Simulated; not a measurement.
**Is this structure of Be$_{4}$TeSe$_{7}$ stable?**

Atoms and cell were relaxed at zero pressure (25.1 % in volume from the start). The relaxed cell:

```xyz
12
Lattice="0.0000 5.2334 5.2334 5.2334 0.0000 5.2334 5.2334 5.2334 0.0000" Properties=species:S:1:pos:R:3 pbc="T T T"
Se    7.8501    7.8501    7.8501
Se    2.7411    5.2334    5.2334
Se    5.2334    7.7257    5.2334
Se    7.7257    5.2334    5.2334
Se    5.2334    2.7411    5.2334
Se    5.2334    5.2334    7.7257
Se    5.2334    5.2334    2.7411
Be    6.5727    6.5727    6.5727
Be    6.5727    3.8940    3.8940
Be    3.8940    3.8940    6.5727
Be    3.8940    6.5727    3.8940
Te    0.0000    0.0000    0.0000
```

Space group F-43m (No. 216); conventional cell a = 10.467 Å, b = 10.467 Å, c = 10.467 Å, α = 90.00°, β = 90.00°, γ = 90.00°.

Method: r2SCAN, PAW datasets, plane waves to 500 eV, 5×5×5 Γ-centred mesh, fermi-dirac occupations of width 0.016 eV. Spin: none; no U, no spin-orbit coupling.

**Question.** Where does it lie against the elements?

**Answer.** -0.347 eV an atom at 0 K against the elements' lowest computed crystals and the free molecules of gases, with no empirical correction.

**Question.** Does it lie on the convex hull?

**Answer.** Among the phases that we computed and relaxed alike, the lowest mixture with other formulas is 8 % Se + 67 % BeSe + 25 % TeSe₂ (shares of atoms). The cell lies 280 meV an atom above it, so it would gain by splitting into them.

The start was: a known structure type with other elements put in, at an estimated volume. An invented cell need not be a known compound.

Caveats: differences under 20 meV an atom lie within the error of meshes and cutoff; the relaxation keeps the start's symmetry, so a distorted cell may lie lower; no spin-orbit coupling, which can move compounds of heavy elements by tens of meV.

Run time: the run behind this (12 atoms in its input) took 3.6 min (wall time) on 2 threads of Arm Neoverse V2. Command: `dft run input.yaml --threads 2 --pin off --max-ram 3584MiB --backend cpu --events-out ev --progress --plain --runs-dir out`. The host was shared with other jobs. The program was a development build.
